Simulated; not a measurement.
# How the conductance of Co/BN/Ni changes with thickness, part 5 of 10

Aim: the conductance of Co/BN/Ni junctions as the barrier thickens. The lower electrode is Co hcp(0001), the upper one Ni fcc(111); the barrier is BN zinc blende(111) (whole bilayers). In the first transport cell, after relaxation, the nearest pair of electrode and barrier is Co–N at 1.95 Å, along the normal, at the lower face and Ni–B at 2.40 Å, at a slant, at the upper one. All share a net of side 2.528 Å, which strains the lower electrode by +1.5 %, the upper one by +1.6 % and the barrier by -1.5 %, against typed lattice constants near PBE's. The first steps treat the bulk electrodes alone.

PBE DFT, plane waves, PAW files (the session's first sound run).

So far. Step 4 (Relaxation): The largest force component on a free atom ends at 0.014 eV/Å. The work functions of the outer faces are 4.89 and 5.00 eV. Step 5 (Transmission over a wide range of energy): At the Fermi level the transmission is 0.015 (up) and 0.0014 (down), as a zone mean for one spin on this coarse mesh. At the Fermi level the layers of this cell's barrier hold from 0.0060 to 0.15 states an eV and atom. In the worse lead the potential repeats within 18 meV, which the program lets pass.

## (6) Conductance on a fine mesh, atomic planes in the barrier 4, gap between the electrodes 6.47 Å

Level of this step: PBE DFT, plane waves, PAW files; ballistic transmission by layer matching between semi-infinite leads.

System of this step: Co/BN/Ni. The cell holds 27 atoms: 13 Co, 2 N, 2 B and 10 Ni. Cell: a = 2.528 Å, b = 2.528 Å, c = 62.574 Å, α = 90.0°, β = 90.0°, γ = 120.0°. Regions: left electrode, 13 atoms (13 Co); barrier, 4 atoms (2 N and 2 B); right electrode, 10 atoms (10 Ni). Vacuum lies along c.

The conductance needs T(E) within ten thermal energies of the Fermi level, on steps under 1.5 kT, and a finer mesh (36×36), since the current can rest on few wavevectors.

The input, input.yaml:

```yaml
crystal:
  lattice:
    - [2.528, 0.0, 0.0]
    - [-1.264, 2.1893122208, 0.0]
    - [0.0, 0.0, 62.5741052907]
  atoms:
    - { symbol: Co, position: [0.33333333, 0.66666667, 0.1118673606], spin: 1.7 }
    - { symbol: Co, position: [0.0, 0.0, 0.1438677594], spin: 1.7 }
    - { symbol: Co, position: [0.33333333, 0.66666667, 0.1758681581], spin: 1.7 }
    - { symbol: Co, position: [0.0, 0.0, 0.2078685569], spin: 1.7 }
    - { symbol: Co, position: [0.33333333, 0.66666667, 0.2398689556], spin: 1.7 }
    - { symbol: Co, position: [0.0, 0.0, 0.2718693544], spin: 1.7 }
    - { symbol: Co, position: [0.33333333, 0.66666667, 0.3038697532], spin: 1.7 }
    - { symbol: Co, position: [0.0, 0.0, 0.3358701519], spin: 1.7 }
    - { symbol: Co, position: [0.33333333, 0.66666667, 0.3678705507], spin: 1.7 }
    - { symbol: Co, position: [0.0, 0.0, 0.3998709495], spin: 1.7 }
    - { symbol: Co, position: [0.33333333, 0.66666667, 0.4318713482], spin: 1.7 }
    - { symbol: Co, position: [0.0, 0.0, 0.463871747], spin: 1.7 }
    - { symbol: Co, position: [0.33333333, 0.66666667, 0.494877761], spin: 1.7 }
    - { symbol: "N", position: [0.33333333, 0.66666667, 0.5260755358] }
    - { symbol: B, position: [0.66666667, 0.33333333, 0.533483967] }
    - { symbol: "N", position: [0.66666667, 0.33333333, 0.5595387791] }
    - { symbol: B, position: [0.0, 0.0, 0.5678631772] }
    - { symbol: Ni, position: [0.33333333, 0.66666667, 0.5982368987], spin: 0.7 }
    - { symbol: Ni, position: [0.66666667, 0.33333333, 0.6305987199], spin: 0.7 }
    - { symbol: Ni, position: [0.0, 0.0, 0.6627904598], spin: 0.7 }
    - { symbol: Ni, position: [0.33333333, 0.66666667, 0.6949821997], spin: 0.7 }
    - { symbol: Ni, position: [0.66666667, 0.33333333, 0.7271739397], spin: 0.7 }
    - { symbol: Ni, position: [0.0, 0.0, 0.7593656796], spin: 0.7 }
    - { symbol: Ni, position: [0.33333333, 0.66666667, 0.7915574196], spin: 0.7 }
    - { symbol: Ni, position: [0.66666667, 0.33333333, 0.8237491595], spin: 0.7 }
    - { symbol: Ni, position: [0.0, 0.0, 0.8559408995], spin: 0.7 }
    - { symbol: Ni, position: [0.33333333, 0.66666667, 0.8881326394], spin: 0.7 }
magnetization:
  spin_polarized: true
kpoints:
  mp_grid: { grid: [12, 12, 1] }
scf:
  occupations: { method: fermi_dirac, width: 0.1 }
  max_iter: 150
hamiltonian:
  xc: pbe
output:
  transmission:
    kmesh: [36, 36]
    e_range: [-0.26, 0.27]
    de: 0.0375
    leads: [[5, 7], [22, 23]]
```

On the command line:

```console
$ dft run input.yaml --threads 4 --pin off --max-ram 12288MiB --backend cpu --events-out ev --progress --plain --runs-dir out
```

Numbers of over 12 decimals in the logs are rounded to 6 here.

The program printed:

```text
[...]
Crystal: 27 atoms, lattice volume = 346.321 Å³
Basis set: ecut = 420 eV, 6851 PW (Γ)
Bands: 268, of which v1, the nominal top of the filled ones, is band 209 counted from 1 (208 counted from 0)
Symmetry: 6 space group operations
[...]
k-points: 19 of 144 (time reversal used)
[...]
Starting moments: Σ|m| = 29.1 μB on 23 of 27 sites
[...]
SCF iter   1: F=—  HF=-126108.735361 eV  |F-HF|=—  |Δ(HF+E_count)|=         —  Δρ=8.47e-2 (↑3.03e-2 ↓8.47e-2)  dr2=1.56e2  dr2_m=5.30e0  M=30.816 μB ∫|m|=32.205 μB  β_m=0.30  ethr=3.10e-3  ⟨swp⟩=6.2  Hψ=38499  notcnv=0  defer=815
[...]
SCF iter  33: F=-126118.559318 eV  HF=-126118.559318 eV  |F-HF|=1.89e-9  |Δ(HF+E_count)|=   1.04e-8  Δρ=4.44e-7 (↑3.02e-7 ↓4.44e-7)  dr2=2.72e-9  dr2_m=1.16e-10  M=27.153 μB ∫|m|=30.178 μB  ethr=2.40e-11  ⟨swp⟩=1.9  Hψ=26503  notcnv=0
SCF 1 converged in 33 iterations: F = -126118.559318 eV  dr2 = 2.72e-9
[...]
transmission: 1270 of 12700 steps passed
transmission: 2540 of 12700 steps passed
[...]
transmission: 12700 of 12700 steps passed
SCF converged after 33 iterations
Magnetization: 27.1530 μB (222.0765 up, 194.9235 down)
Absolute magnetization: 30.1920 μB (∫|ρ↑−ρ↓|, with the PAW one-centre terms)
[...]
Per-site moments (μB) at R_I (Å): [(1.826969, 1.022122), (1.761257, 1.022122), (1.713395, 1.022122), (1.719959, 1.022122), (1.716568, 1.022122), (1.717497, 1.022122), (1.717030, 1.022122), (1.717366, 1.022122), (1.718621, 1.022122), (1.715944, 1.022122), (1.727976, 1.022122), (1.615337, 1.001495), (1.358707, 0.805271), (-0.00404169, 0.631700), (0.00264057, 0.631700), (-0.00362589, 0.639254), (-0.00518381, 0.639254), (0.227917, 0.988501), (0.631909, 1.026118), (0.686566, 1.026118), (0.684207, 1.026118), (0.681961, 1.026118), (0.681896, 1.026118), (0.681609, 1.026118), (0.685455, 1.026118), (0.730932, 1.026118), (0.730719, 1.026118)]
Free energy (F): -126118.559318 eV
[...]
Internal energy: -126117.554409 eV  (E = F + TS)
E sigma→0 (E₀):  -126118.056864 eV
Entropy (-TS):   -1.004909 eV (-37.219 meV/atom)
Fermi energy:    13.151796 eV
[...]
--- Band table (eV; the first three rows and the last of 38) ---
  k-point 0 ↑: bands = [... 205 lower, 11.9120, 11.9120, 12.0041, 12.0041, 12.0330, 12.0330, 12.1206, 12.1263, ... 55 higher]
  k-point 1 ↑: bands = [... 205 lower, 11.8848, 11.8880, 11.9018, 11.9594, 11.9596, 11.9808, 12.0154, 12.0178, ... 55 higher]
  k-point 2 ↑: bands = [... 205 lower, 11.8460, 11.8501, 11.8855, 11.8943, 11.9825, 11.9872, 12.0010, 12.0827, ... 55 higher]
  k-point 18 ↓: bands = [... 205 lower, 14.1578, 14.1585, 14.1858, 14.1872, 14.2122, 14.2169, 14.2344, 14.2379, ... 55 higher]
--- Transmission ---
  basis      : 55 plane waves across, 50 finite elements along
  points     : 127, standing for a mesh of 36 x 36
  filling    : by the input's occupations and mesh, since the crystals that have channels conduct as metals do. If one of these is a semiconductor, that mesh has misplaced its level
[...]
filled         : 7.4 meV under the level at which it is neutral
    channels       : 5.979938e-1 up, 1.246142e0 down
    conductance    : 1.2859e15 S/m² at 300 K; may be off by some 0.0 % by where its bands' edges are placed, 2.8 % from the k-mesh, 0.1 % from the distance to neutral
    slowest decay  : 0.0003 /Å at (0.3611, 0.0833)
[...]
filled         : 19.9 meV under the level at which it is neutral
    channels       : 6.504630e-1 up, 1.760802e0 down
[...]
slowest decay  : 0.0555 /Å at (0.4444, 0.0556)
  junction   : crystal 0 to crystal 1, 18.71 to 45.82 Å
    transmission   : 1.375428e-1 up, 3.811757e-2 down
    conductance    : 1.2496e14 S/m² at 300 K (1.1137e14 on every other point, 1.2533e14 on every other energy)
    error estimate : 0.3 % from the energy spacing and 4.8 % from band edges of the leads and from resonances (wavevectors taken as independent; lower de), 8.1 % from the k-mesh, 20.5 % from the steps of its leads' Hamiltonians or their offsets (lay more layers), 2.4 % from the distance to neutral
    resistance     : 6.5202e-3 Ω µm² beyond half of each lead's own
```

It took 7 min on 4 threads of Intel Xeon 6975P-C (Granite Rapids), shared host; peak memory 4.8 GiB; 25 min of CPU time.

This step gave:

```
free energy                                   : -126118.5593 eV
Fermi energy                                  : 13.15 eV
magnetization                                 : 27.15 μB
absolute magnetization                        : 30.19 μB
transmission at the Fermi level, spin up      : 0.1375
transmission at the Fermi level, spin down    : 0.03812
potential step in the lower lead              : 18.6 meV
ballistic conductance of the lower lead       : 1.29e15 S/m²
potential step in the upper lead              : 2.1 meV
ballistic conductance of the upper lead       : 1.70e15 S/m²
junction conductance                          : 1.25e14 S/m²
error estimates by source, in the log's order : 0.3, 4.8, 8.1, 20.5, 2.4 %
resistance-area product beyond the leads      : 0.006520 Ω um²
```

Each spin. Table of transmission, zone mean by energy, zero at the Fermi level:

```
energy (eV)  transmission, up  transmission, down
     -0.260             0.142              0.0584
     -0.223             0.144              0.0506
     -0.185             0.144              0.0551
     -0.147             0.153              0.0607
     -0.110             0.144              0.0594
     -0.072             0.143              0.0540
     -0.035             0.144              0.0446
      0.003             0.138              0.0381
      0.040             0.131              0.0352
      0.077             0.128              0.0412
      0.115             0.133              0.0382
      0.152             0.137              0.0370
      0.190             0.139              0.0363
      0.228             0.144              0.0334
      0.265             0.141              0.0309
```

Each spin. Table of open channels, zone mean by energy, zero at the Fermi level:

```
energy (eV)  lower lead, up  upper lead, up  lower lead, down  upper lead, down
     -0.260           0.552           0.577              1.28              1.48
     -0.223           0.570           0.600              1.29              1.50
     -0.185           0.570           0.614              1.27              1.52
     -0.147           0.570           0.633              1.27              1.53
     -0.110           0.561           0.633              1.22              1.57
     -0.072           0.561           0.632              1.28              1.72
     -0.035           0.579           0.641              1.25              1.72
      0.003           0.598           0.650              1.25              1.76
      0.040           0.598           0.660              1.25              1.83
      0.077           0.653           0.669              1.26              1.89
      0.115           0.653           0.678              1.25              2.03
      0.152           0.653           0.688              1.25              1.96
      0.190           0.644           0.692              1.22              1.67
      0.228           0.644           0.692              1.21              1.39
      0.265           0.639           0.701              1.21              1.28
```

Transmission over k1 and k2. At 0.0025 eV from the Fermi level, spin up.

Ten even steps from '_' (0.000) to '@' (0.619), each cell a mean:
```
______..__________________________..____________________________________
____..==**------::..____..::------**::--________________________________
______##....__........................++--______________________________
______++..__........::::::::::............--..__________________________
______==........::::--------------::::......::::________________________
__________....::----======++++======----::::......______________________
__________..::::--====++************++++==--::::..______________________
______--__..::::--==++****##%%%%%%####****++==--::......::______________
______++......::--==++**##%%@@@@@@@@@@%%##**++++==--::....--::__________
____..**..__..::--==++**##%%@@@@@@##%%@@@@%%##**++==--::......--::______
____..++..__....::--==++**%%@@@@@@==..**@@@@%%##**++==--::..__..==--____
______..**::__....::--==++**##@@@@@@****%%@@@@%%##**++==::::..__..##::__
__________..--......::--==++**##%%@@@@@@@@@@@@%%##**++==--::......++____
______________::::....::--==++++**##%%%%@@%%%%%%##**++==--::::..__==____
______________________....::--====++****######****++++==--::::..__..____
________________________....::::--====++++++++++++++==----::....________
__________________________::......::::------======------::::....__::____
____________________________--::........::::::::::::::::......__..++____
______________________________..--..__......................____..++____
__________________________________**::++::--::::..____..::----::++**..__
______________________________________--..______________________::::____
________________________________________________________________________
```
Columns: k1 (b1) from -0.5 to 0.472; rows upwards: k2 (b2) from -0.5 to 0.472.

Transmission over k1 and k2. At 0.0025 eV from the Fermi level, spin dn.

Values, 12 rows by 16 columns, each cell a mean:
```
0.123 0.108 0.038 0.005 0.009 0.008 0.020 0.094 0.131 0.056 0.015 0.005 0.002 0.004 0.012 0.033
0.029 0.034 0.014 0.010 0.053 0.087 0.042 0.015 0.019 0.045 0.008 0.005 0.003 0.003 0.003 0.006
0.005 0.011 0.019 0.013 0.052 0.109 0.090 0.032 0.008 0.019 0.015 0.005 0.003 0.002 0.002 0.003
0.005 0.020 0.084 0.137 0.023 0.046 0.046 0.049 0.041 0.063 0.133 0.044 0.007 0.005 0.006 0.006
0.027 0.008 0.047 0.119 0.017 0.062 0.047 0.046 0.048 0.048 0.043 0.117 0.024 0.004 0.032 0.013
0.156 0.072 0.008 0.024 0.023 0.059 0.043 0.024 0.022 0.044 0.053 0.041 0.012 0.017 0.063 0.140
0.096 0.087 0.044 0.009 0.045 0.028 0.055 0.044 0.025 0.035 0.057 0.043 0.028 0.026 0.028 0.092
0.015 0.015 0.008 0.007 0.062 0.150 0.035 0.050 0.052 0.057 0.057 0.039 0.040 0.169 0.033 0.005
0.005 0.003 0.004 0.004 0.008 0.048 0.101 0.036 0.031 0.030 0.028 0.029 0.040 0.103 0.040 0.005
0.005 0.002 0.003 0.002 0.004 0.005 0.008 0.007 0.011 0.068 0.141 0.128 0.018 0.007 0.009 0.004
0.015 0.006 0.003 0.002 0.003 0.008 0.029 0.083 0.027 0.024 0.038 0.047 0.021 0.017 0.049 0.078
0.127 0.029 0.007 0.004 0.005 0.007 0.013 0.126 0.154 0.061 0.006 0.004 0.004 0.005 0.063 0.135
```
Columns: k1 (b1) from -0.5 to 0.472; rows upwards: k2 (b2) from -0.5 to 0.472.

G = 1.2e14 S/m² (1/G = 0.00800 Ω µm²). The largest error estimate is 20 %, from the leads' potential steps. In the worse lead the potential repeats within 19 meV, which the program lets pass, though it still puts 20 % of error on the junction's conductance through them. By hand, Landauer's formula with T at one energy: G = (e²/h) ΣT / A = 3.874e-5 S × 0.176 / 5.535 Å² = 1.2e14 S/m², with T summed over both spins. The printed value averages T over the Fermi window and is 1.0 times this.

[end of part 5 of 10]

[Logs are printed without paths, hosts, clocks, repeated set-up lines and the standing remarks that a program may print on its own settings, such as how far it seeks lower states.]

[Hosts, paths, dates, database ids (printed as entryN), source tags and the programs' standing remarks are cut or masked in the printed files.]
